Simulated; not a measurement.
An input:

```yaml
crystal:
  lattice:
    - [2.9662989136, 0.0, 0.0]
    - [-1.4831494568, 2.5688902144, 0.0]
    - [0.0, 0.0, 11.0171218941]
  atoms:
    - { symbol: Nb, position: [0.0, 1.0, 0.0] }
    - { symbol: Nb, position: [0.0, 1.0, 0.5] }
    - { symbol: Nb, position: [0.3333333333, 0.6666666667, 0.25] }
    - { symbol: Nb, position: [0.6666666667, 0.3333333333, 0.75] }
hamiltonian:
  xc: blyp
  pseudopotentials:
    kind: paw
    paw:
      Nb: "pseudopotentials/Nb.paw"
basis:
  ecutwfc: 420
  fft_grid_basis: typed
kpoints:
  mp_grid: { grid: [14, 14, 4], shift: [0, 0, 0] }
magnetization:
  spin_polarized: false
scf:
  occupations: { method: fermi_dirac, width: 0.1 }
  lower_state_search: "off"
output:
  stress: true
  write_density: true
  write_potential: true
  elf: true
  volumetric_format: npy
```

Output

```
Engine: dft, aarch64-unknown-linux-gnu
Pseudopotentials: kind: paw
Pseudopotential: Nb, paw, valence charge 13, recommended cutoff 420 eV (normal) 
Functional definition: BLYP
  parameter beta = 0.0042
  parameter a = 0.04918
  parameter b = 0.132
  parameter c = 0.2533
  parameter d = 0.349
  exchange = b88_x(beta = beta)
  correlation = lyp_c(a = a, b = b, c = c, d = d)
Crystal: 4 atoms, lattice volume = 83.952 Å³
Basis set: ecut = 420 eV, 1585 PW (Γ), exchange–correlation on 40×40×150 points (8 copies of the dense FFT grid, shifted against one another)
Bands: 32, of which v1, the nominal top of the filled ones, is band 26 counted from 1 (25 counted from 0)
Symmetry: 24 space group operations
Space group: P63/mmc (ITA 194), of the structure as read, at distance tolerance 4.4e-5 Å
k-points: 72 of 784
Non-local potential: Nb, projectors of the file, l = 0: 3, l = 1: 2, l = 2: 2, l = 3: 1
PAW form: soft (Blöchl's): semilocal exchange-correlation on the pseudo side does not see the compensation charge
PAW frozen core: Nb, regenerated for the run's functional, and the local potential with it (the file was generated under x = pbe(κ = 0.804, μ = 0.2195149727645171), c = pbe(β = 0.06672455060314922))
PAW one-centre angular grid: Nb, 590 points (default); XC on 64 Gauss nodes
Initial density: superposition of atomic densities (neutral atoms: chi_scale 0, normalization atom), corrected by the library's trained network
Initial wavefunctions: pseudopotential atomic-orbital guess
Functional: x = b88, c = lyp
SCF iter   1: F=—  HF=-18259.336003 eV  |F-HF|=—  |Δ(HF+E_count)|=         —  Δρ=1.05e-2  dr2=1.36e-1  ethr=1.77e-3  ⟨swp⟩=5.6  Hψ=19583  notcnv=0  defer=5
automatic band count: the SCF goes on with 38 bands, as 32 were too few: the levels above may hold too much charge
SCF iter   2: F=—  HF=-18259.312106 eV  |F-HF|=—  |Δ(HF+E_count)|=   2.39e-2  Δρ=5.94e-3  dr2=4.25e-2  ethr=2.62e-4  ⟨swp⟩=1.0  Hψ=3312  notcnv=0  defer=13
SCF iter   3: F=—  HF=-18259.303530 eV  |F-HF|=—  |Δ(HF+E_count)|=   8.58e-3  Δρ=1.16e-3  dr2=1.19e-3  ethr=8.17e-5  ⟨swp⟩=2.8  Hψ=4416  notcnv=0  defer=13
SCF iter   4: F=—  HF=-18259.303665 eV  |F-HF|=—  |Δ(HF+E_count)|=   1.35e-4  Δρ=1.97e-4  dr2=2.93e-5  ethr=2.28e-6  ⟨swp⟩=2.0  Hψ=3315  notcnv=0  defer=13
SCF iter   5: F=—  HF=-18259.303683 eV  |F-HF|=—  |Δ(HF+E_count)|=   1.83e-5  Δρ=4.56e-5  dr2=1.44e-6  ethr=5.63e-8  ⟨swp⟩=2.0  Hψ=3399  notcnv=0  defer=26
SCF iter   6: F=-18259.303684 eV  HF=-18259.303684 eV  |F-HF|=3.74e-8  |Δ(HF+E_count)|=   1.02e-6  Δρ=9.36e-6  dr2=6.35e-8  ethr=1.92e-10  ⟨swp⟩=10.9  Hψ=16477  notcnv=0
SCF 1 converged in 6 iterations: F = -18259.303684 eV  dr2 = 6.35e-8
SCF converged after 6 iterations
Free energy (F): -18259.303684 eV
Harris-Foulkes:  -18259.303684 eV  (|F-HF|=3.74e-8)
Internal energy: -18259.098424 eV  (E = F + TS)
E sigma→0 (E₀):  -18259.201054 eV
Entropy (-TS):   -0.205260 eV (-51.315 meV/atom)
Fermi energy:    15.642825 eV
--- Per-component energies (eV) ---
  E_band       = -399.687659
  E_kinetic    = 1565.659610
  E_local      = -3173.590134  (includes V_loc(G=0)·N_el)
  E_nonlocal   = 481.097179
  E_hartree    = 991.711437
  E_xc         = -684.105343
  E_vxc        = -827.519796  (∫ρ·V_xc dr)
  E_paw        = -12357.516466  (= ΣΔE_a)
  E_vpaw       = -428.766898  (= ΣTr[D̂ρ^β])
  E_aug_tail   = 0.000037  (compensation charges beyond the density's cutoff)
  E_ewald      = -5082.701958
  E_core_change = 0.347214  (= ΣΔE_core)
  E_smearing   = -0.205260  (= −TS)
  E_closure    = 0.000000  (closes the sum)
  Σ components = -18259.303684   (vs F -18259.303684, Δ=0.00e0)
--- Stress (GPa, compression-positive) ---
      -10.211218       0.000000       0.000000
       -0.000000     -10.211218      -0.000000
        0.000000      -0.000000      -8.855462
  P = ⅓ Tr σ = -9.7593 GPa (-97.593 kbar)
--- Band table (eV; the first three rows and the last of 72) ---
  k-point 0: bands = ["-39.2585", "-39.2322", "-39.2146", "-39.1881", "-15.5763", "-15.2982", "-15.2837", "-14.9940", "-14.7692", "-14.7692", "-14.7510", "-14.7510", "-14.7337", "-14.7337", "-14.7154", "-14.7154", "9.9160", "11.2837", "11.2900", "12.1098", "14.5187", "14.5228", "14.7056", "15.9224", "15.9224", "15.9640", "16.0143", "16.0143", "16.1391", "16.1391", "16.2419", "16.2419", "18.0591", "18.0591", "18.5725", "18.5725", "18.7699", "18.7699"]
  k-point 1: bands = ["-39.2560", "-39.2392", "-39.2077", "-39.1906", "-15.5549", "-15.4017", "-15.1786", "-15.0170", "-14.7674", "-14.7674", "-14.7554", "-14.7554", "-14.7293", "-14.7293", "-14.7172", "-14.7172", "10.0214", "10.7757", "11.7215", "12.0847", "14.5024", "14.6701", "14.7495", "15.7298", "15.9388", "15.9388", "16.0081", "16.0081", "16.1439", "16.1439", "16.2210", "16.2210", "18.1103", "18.1103", "18.4290", "18.4290", "18.9290", "18.9290"]
  k-point 2: bands = ["-39.2490", "-39.2490", "-39.1977", "-39.1977", "-15.4939", "-15.4939", "-15.0822", "-15.0822", "-14.7623", "-14.7623", "-14.7623", "-14.7623", "-14.7223", "-14.7223", "-14.7223", "-14.7223", "10.3235", "10.3235", "11.9794", "11.9794", "14.5833", "14.5833", "15.2148", "15.2148", "15.9773", "15.9773", "15.9773", "15.9773", "16.1756", "16.1756", "16.1756", "16.1756", "18.2463", "18.2463", "18.2463", "18.2463", "19.1467", "19.1467"]
  k-point 71: bands = ["-39.0814", "-39.0814", "-39.0633", "-39.0633", "-15.5053", "-15.5053", "-15.4589", "-15.4589", "-15.3594", "-15.3594", "-15.3068", "-15.3068", "-15.1099", "-15.1099", "-15.0767", "-15.0767", "13.5744", "13.5744", "14.0094", "14.0094", "14.3068", "14.3068", "14.5109", "14.5109", "15.2260", "15.2260", "15.2828", "15.2828", "16.4743", "16.4743", "17.2414", "17.2414", "18.7289", "18.7289", "19.1239", "19.1239", "23.1588", "23.1588"]
```

Timing: the BLYP equation of state behind this (4 atoms in its input) needed 9.4 s of wall time on 2 threads of Arm Neoverse V1. The host was shared, and the program was a development build.
